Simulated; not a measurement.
**LaN (zincblende): exact exchange against the cheap answer**

The task here is to estimate one member of a computed series from the others.

Program: an electronic-structure code. Level of theory: DFT at several levels, plane waves, PAW. These are calculated values, not measurements.

2 further runs of the same task are left out: 2 set aside as unsound or not needed.

## Starting point

It takes space group F-43m (No. 216, cubic). Conventional cell: a = 5.613 Å, b = 5.613 Å, c = 5.613 Å, α = 90.00°, β = 90.00°, γ = 90.00°. La (site symmetry -43m) has 4 N at 2.43 Å as nearest neighbours. N (site symmetry -43m) is surrounded by 4 La at 2.43 Å.

As a file:

```
La N
1.0
     0.00000    2.80648    2.80648
     2.80648    0.00000    2.80648
     2.80648    2.80648    0.00000
La N
1 1
Direct
  0.00000 0.00000 0.00000
  0.25000 0.25000 0.25000
```

This cell comes from an earlier session at PBE: 22.105 Å³/atom at 0.00 GPa, on a 8×8×8 mesh, mesh gap 1.17 eV.

The cell stays fixed from here on.

Levels to run, all on a 4×4×4 mesh: PBE; PBE0 form (fraction 1/ε∞); HSE06 form (fraction 0.3); B3LYP; HSE06. Hardware: 4 threads of Arm Neoverse N1, shared host.

The first run:

File input.yaml:

```yaml
crystal:
  lattice:
    - [0.0, 2.8064815652, 2.8064815652]
    - [2.8064815652, 0.0, 2.8064815652]
    - [2.8064815652, 2.8064815652, 0.0]
  atoms:
    - { symbol: La, position: [0.0, 0.0, 0.0] }
    - { symbol: "N", position: [0.25, 0.25, 0.25] }
basis:
  ecutwfc: 420
  ecutrho_ratio: 4
kpoints:
  mp_grid: { grid: [4, 4, 4] }
hamiltonian:
  xc: pbe
scf:
  occupations: { method: gaussian, width: 0.05 }
output:
  forces: true
  stress: true
  eigenvalues: true
  populations: true
  hubbard: { sites: [{ species: La, l: f }] }
  write_density: true
  write_potential: true
  elf: true
  volumetric_format: npy
```

Run with:

```console
dft run input.yaml --threads 4 --pin off --max-ram 6144MiB --backend cpu --events-out ev --progress --plain --runs-dir out
```

Among the steps run: PBE; PBE0 form (fraction 1/ε∞); HSE06 form (fraction 0.3); B3LYP; HSE06.

One table of the session follows, with a row left open; its other results are not shown here.

It belongs to the step «The sweep». 

| level | gap on the mesh (eV) |
| --- | --- |
| PBE | 1.18 |
| PBE0 form (fraction 1/ε∞) | 2.01 |
| HSE06 form (fraction 0.3) | 2.38 |
| B3LYP | 2.65 |
| HSE06 | ? |

Q: Estimate the row for HSE06 from the others.

**Answer.** gap on the mesh (eV): 2.17. In the column «gap on the mesh (eV)» it lies between PBE0 form (fraction 1/ε∞) (2.01) and HSE06 form (fraction 0.3) (2.38).

Against 1.18 eV at PBE, the runs with exact exchange give 2.01 (PBE0 form (fraction 1/ε∞)) to 2.65 eV (B3LYP). Gaps are over this coarse mesh alone, and total energies of different levels can't be compared. The program warned that the SCF threshold is loose for the stress of this hybrid run.

Limits of these values: Warnings in the runs' records: stress scf threshold loose, stress exchange threshold loose.

Cost: 6 timed runs behind this (inputs of 2 atoms) took 0.98 to 17 s of wall time each (median 11 s), on 4 threads of Arm Neoverse N1. Among them: PBE single point (2 runs), 0.98 to 1.1 s each; B3LYP single point, 11 s; HSE06 single point, 11 s. Each time covers all that its run computed. The machines were shared with other jobs. The program was a development build.
